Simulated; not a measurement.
**InP: a single-point run**

Wanted: a converged single-point run for InP, and a check of what comes out. The structure is shown as the input types it. The cell is built on a prototype (rocksalt) and needn't be the phase found in nature.

Program: an electronic-structure code. Level of theory: density functional or hybrid calculation with the settings of its input, plane waves (as first typed). These are calculated values, not measurements.

2 further runs of the same task are left out: 2 that didn't finish.

**1. Starting point**

Symmetry: Fm-3m, No. 225, cubic system. Conventional cell: a = 5.491 Å, b = 5.491 Å, c = 5.491 Å, α = 90.00°, β = 90.00°, γ = 90.00°. Around In (site symmetry m-3m) lie 6 P at 2.75 Å. Around P (site symmetry m-3m) lie 6 In at 2.75 Å.

Coordinates:

```
CELL_PARAMETERS angstrom
0.00000 2.74536 2.74536
2.74536 0.00000 2.74536
2.74536 2.74536 0.00000
ATOMIC_POSITIONS crystal
In 0.00000 0.00000 0.00000
P 0.50000 0.50000 0.50000
```

**2. Input and run**

File input.yaml:

```yaml
crystal:
  lattice:
    - [0.0, 2.7453630729, 2.7453630729]
    - [2.7453630729, 0.0, 2.7453630729]
    - [2.7453630729, 2.7453630729, 0.0]
  atoms:
    - { symbol: In, position: [0.0, 0.0, 0.0] }
    - { symbol: P, position: [0.5, 0.5, 0.5] }
kpoints:
  mp_grid: { grid: [6, 6, 6] }
hamiltonian:
  xc: r2scan
scf:
  occupations: { method: fermi_dirac, width: 0.02 }
  n_extra_bands: 4
  mixing: { beta: 1.9 }
  max_iter: 79
output:
  forces: true
  stress: true
  eigenvalues: true
```

Launch:

```
> dft run input.yaml --threads 4 --pin off --max-ram 3686MiB --backend cpu --events-out ev --progress --plain --runs-dir out
```

**Question.** How will this run end, and is anything wrong with its input?

Nothing was computed: the input was turned down at the start. It says: «invalid value for `scf.mixing.beta`: must be finite and in (0, 1]; got 1.9»

In the input, scf.mixing.beta is 1.9. A value lies outside the range that the key allows.

Remedy: delete scf.mixing.beta (the default then holds).
